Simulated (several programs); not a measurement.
## SiGeFF (chair-type functionalised monolayer) from semi-empirical methods to plane-wave DFT

SiGeFF as a chair-type functionalised monolayer, relaxed with r2SCAN in the unnamed code, was computed with several methods. The sheet's in-plane cell has a = 4.040 Å, b = 4.040 Å (γ = 120.0°), and its outermost atoms lie 4.01 Å apart along the normal. Around Si lie 1 F at 1.61 Å and 3 Ge at 2.42 Å; around Ge lie 1 F at 1.74 Å and 3 Si at 2.42 Å; around F lie 1 Si at 1.61 Å; around F lie 1 Ge at 1.74 Å. (Calculated; spin-unpolarised; the phase may be known or hypothetical.)

```yaml
crystal:
  lattice:
    - [4.03961, 0.00000, 0.00000]
    - [-2.01980, 3.49840, 0.00000]
    - [0.00000, 0.00000, 31.50440]
  atoms:
    - { symbol: Si, position: [0.33333, 0.66667, 0.32806] }
    - { symbol: Ge, position: [0.66667, 0.33333, 0.30728] }
    - { symbol: F, position: [0.33333, 0.66667, 0.37918] }
    - { symbol: F, position: [0.66667, 0.33333, 0.25197] }
```
The sheet repeats along a and b alone.

Gaps and times are for a single point on this cell. Times are rough, from shared hosts (Arm Neoverse V2), and each method has its own mesh and cell size. PM6 (MOPAC), PM7 (MOPAC), GFN1-xTB (tblite), GFN2-xTB (tblite) treat a cluster of cells at its zone centre, which samples few k points: where these miss a band edge, the gap comes out too large for that reason alone. Gaps from k meshes are read at a limited set of points (mesh, symmetry points, PBE's band edges), so each method's own least gap may be somewhat smaller. xTB and the PM methods were fitted mostly to molecules, and can miss a solid's gap by electronvolts. Minimal bases can be far off for gaps. Times of the plane-wave rungs are withheld (a dash), since they come from other jobs, hosts and meshes; the meshes of hybrids and Hartree-Fock don't converge their gaps to the digits shown. GLLB-SC's gap includes the derivative discontinuity. d marks a direct gap, i an indirect one (no mark: not told apart), a dash a value that wasn't computed or didn't pass its checks.

```
                          method              kind  gap (eV)  atoms computed  processor time
               GFN1-xTB (tblite)     tight binding      0.83         cluster               –
               GFN2-xTB (tblite)     tight binding      1.29         cluster               –
                     PM7 (MOPAC)    semi-empirical      6.37         cluster               –
                     PM6 (MOPAC)    semi-empirical      5.59         cluster               –
light PBE (260 eV, its own mesh)  light plane-wave    0.68 d               4           4.3 s
          PBE/single zeta (GPAW)       small basis    0.26 d               4               –
                             PBE         semilocal    0.68 d               4               –
                             LDA         semilocal    0.56 d               4               –
                  GLLB-SC (GPAW)   model potential      1.68               4               –
                          r2SCAN         semilocal    0.91 d               4               –
                         PBE+SOC         semilocal    0.63 d               4               –
                         LC-ωPBE            hybrid    6.19 d               4               –
                           HSE06            hybrid    1.51 d               4               –
                            PBE0            hybrid    2.18 d               4               –
                         r2SCAN0            hybrid    2.27 d               4               –
                       HSE06+SOC            hybrid    1.45 d               4               –
```

Against HSE06 (1.51 eV) the nearest gap at the points sampled is that of HSE06+SOC (-0.06 eV) and the farthest that of PM7 (MOPAC) (+4.86 eV). HSE06 is only a yardstick of convenience, and nearness to it can be luck.

Only the rows marked +SOC include spin-orbit coupling.
